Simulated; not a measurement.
Recipe of this trial structure of Mg3TiCu4: random cell by space group and Wyckoff sites (P4mm, No. 99). The dimensions are guesses.

```
CELL_PARAMETERS angstrom
4.58270 0.00000 0.00000
0.00000 4.58270 0.00000
0.00000 0.00000 5.87696
ATOMIC_POSITIONS crystal
Mg 0.00000 0.00000 0.72755
Mg 0.50000 0.00000 0.56480
Mg 0.00000 0.50000 0.56480
Ti 0.50000 0.50000 0.60925
Cu 0.72548 0.72548 0.30584
Cu 0.27452 0.27452 0.30584
Cu 0.27452 0.72548 0.30584
Cu 0.72548 0.27452 0.30584
```

Level of theory: DFT PBE, scalar-relativistic, plane waves, PAW. Cutoff 420 eV, Gaussian smearing, Γ-centred meshes. Cell and atoms relax first on a coarse mesh, the cell is then made exact in the group found at 0.06 to 0.08 Å, and last on a converged mesh; the steps can't lower the symmetry of their start. No spin polarisation.

A guess keeps its type if space group and coordination stay and the shape of the cell changes little (axis ratios within about 15 %, angles within 6°); the volume may change.

**Question.** Does this structure survive the relaxation?

**Answer.** It doesn't keep its type. The symmetry goes from P4mm (No. 99) to P4/mmm (No. 123). The volume per atom stays near 15.5 Å³. The shortest distance goes from 2.07 Å (Cu–Cu) to 2.62 Å (Ti–Cu). Counting neighbours within 15 % of an atom's shortest distance, the start has Cu 5, Mg 4/8, Ti 8 and the end Cu 10, Mg 10/14, Ti 8. In detail, at the end Mg on a site of symmetry 4/mmm has 8 Cu at 2.83 Å and 6 Mg at 3.09–3.17 Å; around Ti lie 8 Cu at 2.62 Å, 2 Ti at 3.09 Å and 4 Mg at 3.17 Å; Cu has 2 Ti at 2.62 Å, 6 Mg at 2.72–2.83 Å, 4 Cu at 2.99–3.09 Å and 2 Cu at 3.35 Å; 1 more site not described.

```cif
data_structure
_symmetry_space_group_name_H-M 'P4/mmm'
_symmetry_Int_Tables_number 123
_cell_length_a 6.3389
_cell_length_b 6.3389
_cell_length_c 3.0862
_cell_angle_alpha 90.000
_cell_angle_beta 90.000
_cell_angle_gamma 90.000
_cell_volume 124.01
loop_
_atom_site_label
_atom_site_type_symbol
_atom_site_symmetry_multiplicity
_atom_site_Wyckoff_symbol
_atom_site_fract_x
_atom_site_fract_y
_atom_site_fract_z
_atom_site_occupancy
Mg1 Mg 1 b 0.00000 0.00000 0.50000 1
Mg2 Mg 2 e 0.50000 0.00000 0.50000 1
Ti1 Ti 1 d 0.50000 0.50000 0.50000 1
Cu1 Cu 4 j 0.73589 0.73589 0.00000 1
```

The last run used a 6×6×10 mesh (in the run's order of axes) for its 8-atom cell and Gaussian smearing of 0.10 eV. A later test with randomly moved atoms came back to the same energy, though modes that don't fit the test's cell weren't probed.

In counts of neighbours, a slash parts the counts of unlike sites.

Wall-clock times with 8 atoms in the input, where recorded: PBE single point, 63 s; PBE cell relaxation (2 runs), 3.7 to 6.6 min each. They ran on one thread of Arm Neoverse V1. Launch command: `dft run input.yaml --threads 1 --pin off --max-ram 2560MiB --backend cpu --events-out ev --progress --plain --runs-dir out`. This isn't a like-for-like benchmark. The hosts were shared with other jobs. The program was a development build.
